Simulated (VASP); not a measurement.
# Si: G0W0 on PBE, by tags set

Si, Fd-3m (no. 227), 2 atoms in the cell. PBE, GW; PAW potentials Si_GW (PBE set).

| Tags set | Quasiparticle gap on the mesh (eV) | Gap of the starting point on the mesh (eV) | Quasiparticle gap at the zone centre (eV) | Starting gap at the zone centre (eV) | Correction of the gap between the band edges on the mesh (eV) | Time (s) |
|---|---|---|---|---|---|---|
| defaults | 1.22 | 0.70 | 3.17 | 2.52 | 0.52 | 9.2 |
| LMAXFOCKAE=-1 | 1.22 | 0.70 | 3.18 | 2.52 | 0.51 | 9.1 |
| LMAXFOCKAE=0 | 1.22 | 0.70 | 3.18 | 2.52 | 0.52 | 8.6 |
| LMAXFOCKAE=2 | 1.22 | 0.70 | 3.17 | 2.52 | 0.52 | 8.8 |
| NMAXFOCKAE=2 | 1.21 | 0.70 | 3.17 | 2.52 | 0.51 | 9.8 |
| NMAXFOCKAE=2 QMAXFOCKAE=4 8 | 1.21 | 0.70 | 3.17 | 2.52 | 0.51 | 9.8 |
| LMAXFOCK=2 | 1.22 | 0.70 | 3.18 | 2.52 | 0.52 | 8.5 |
| LASPH=False | 1.22 | 0.70 | 3.17 | 2.52 | 0.52 | 8.2 |

Limits: the gaps are those between levels on the mesh, so a band edge that lies off it isn't seen; an odd mesh misses the points of the zone boundary, where band edges often lie.

## Input of the first row

INCAR.step1:
```
SYSTEM = Si
PREC = Accurate ; ENCUT = 300
ISMEAR = 0 ; SIGMA = 0.05
LASPH = .TRUE. ; LREAL = .FALSE.
GGA = PE ; ALGO = Normal
EDIFF = 1E-8 ; NELM = 150
LWAVE = .TRUE. ; LCHARG = .FALSE.
KPAR = 4
```

INCAR.step2, as INCAR.step1 but for:
```
- ALGO = Normal
- NELM = 150
+ ALGO = Exact
+ NELM = 1
+ ISTART = 1
+ NBANDS = 188
+ LOPTICS = .TRUE.
```

INCAR.step3:
```
SYSTEM = Si
PREC = Accurate ; ENCUT = 300
ISMEAR = 0 ; SIGMA = 0.05
LASPH = .TRUE. ; LREAL = .FALSE.
GGA = PE ; ALGO = EVGW0
NBANDS = 188 ; NBANDSGW = 8
ENCUTGW = 160 ; NOMEGA = 96
PRECFOCK = Fast ; ISTART = 1
LWAVE = .FALSE. ; LCHARG = .FALSE.
NELMGW = 1 ; OMEGAMAX = 20
KPAR = 4
```

KPOINTS:
```
k-points
0
Gamma
  3 3 3
```

POSCAR:
```
Si
1.0
    0.0000000000      2.7218511865      2.7218511865
    2.7218511865      0.0000000000      2.7218511865
    2.7218511865      2.7218511865      0.0000000000
Si
2
Direct
    0.5000000000      0.5000000000      0.5000000000
    0.7500000000      0.7500000000      0.7500000000
```

Commands (each step's output is kept before the next begins):
```
cat potpaw_PBE.64/Si_GW/POTCAR > POTCAR
cp INCAR.step1 INCAR
mpirun -np 4 vasp_std > vasp.out
cp INCAR.step2 INCAR
mpirun -np 4 vasp_std > vasp.out
cp INCAR.step3 INCAR
mpirun -np 4 vasp_std > vasp.out
```

Changes of the last row against the first:
```
(all steps)
- LASPH = True
+ LASPH = False
```

VASP 6.6.1 took 9.2 s on 4 cores (AMD EPYC 7R13 (Zen 3)), a shared host.
